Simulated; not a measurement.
Level of theory: DFT PBE, scalar-relativistic, plane waves, PAW. Settings: cutoff 420 eV, Γ-centred meshes spaced at most about 0.3 Å⁻¹ (2π included), Gaussian smearing. No spin polarisation.

Temperature and zero-point effects are left out.

Two forms of Be4TeSe3 were relaxed alike.

A.

```yaml
crystal:
  lattice:
    - [-2.65146, 2.65146, 5.29823]
    - [2.65146, -2.65146, 5.29823]
    - [2.65146, 2.65146, -5.29823]
  atoms:
    - { symbol: Be, position: [0.86668, 0.39312, 0.00000] }
    - { symbol: Be, position: [0.39312, 0.86668, 0.00000] }
    - { symbol: Be, position: [0.13332, 0.13332, 0.52644] }
    - { symbol: Be, position: [0.60688, 0.60688, 0.47356] }
    - { symbol: Te, position: [0.00000, 0.00000, 0.00000] }
    - { symbol: Se, position: [0.25000, 0.75000, 0.50000] }
    - { symbol: Se, position: [0.75000, 0.25000, 0.50000] }
    - { symbol: Se, position: [0.50000, 0.50000, 0.00000] }
```

B.

```yaml
crystal:
  lattice:
    - [5.30431, 0.00000, 0.00000]
    - [0.00000, 5.30431, 0.00000]
    - [0.00000, 0.00000, 5.30431]
  atoms:
    - { symbol: Be, position: [0.74021, 0.25979, 0.74021] }
    - { symbol: Be, position: [0.25979, 0.74021, 0.74021] }
    - { symbol: Be, position: [0.74021, 0.74021, 0.25979] }
    - { symbol: Be, position: [0.25979, 0.25979, 0.25979] }
    - { symbol: Te, position: [0.00000, 0.00000, 0.00000] }
    - { symbol: Se, position: [0.50000, 0.00000, 0.50000] }
    - { symbol: Se, position: [0.00000, 0.50000, 0.50000] }
    - { symbol: Se, position: [0.50000, 0.50000, 0.00000] }
```

**Question.** Which arrangement of the elements on these sites is preferred, and by what margin?

**Answer.** A is lower, by 7 meV/atom. The two share one framework of sites and differ in which element sits where. A has Te and Se ordered on zinc blende sites, space group I-42m (No. 121), 18.6 Å³/atom and a gap of 2.34 eV on its mesh; B has Te and Se ordered on zinc blende sites, space group P-43m (No. 215), 18.7 Å³/atom and a gap of 2.07 eV. Counting Se or Te atoms around Be (for each partner element, those within 1.25 times its shortest distance or 1.15 times the sum of covalent radii, where it is the nearest in units of that sum or under 1.3), A and B both have Be 4. Both come from invented guesses.

Spin–orbit coupling, which can matter for Te, is left out. Kohn–Sham gaps at this level usually fall short of measured ones. The missing spin–orbit coupling can work the other way here. Cells relaxed within their symmetry can be saddle points.
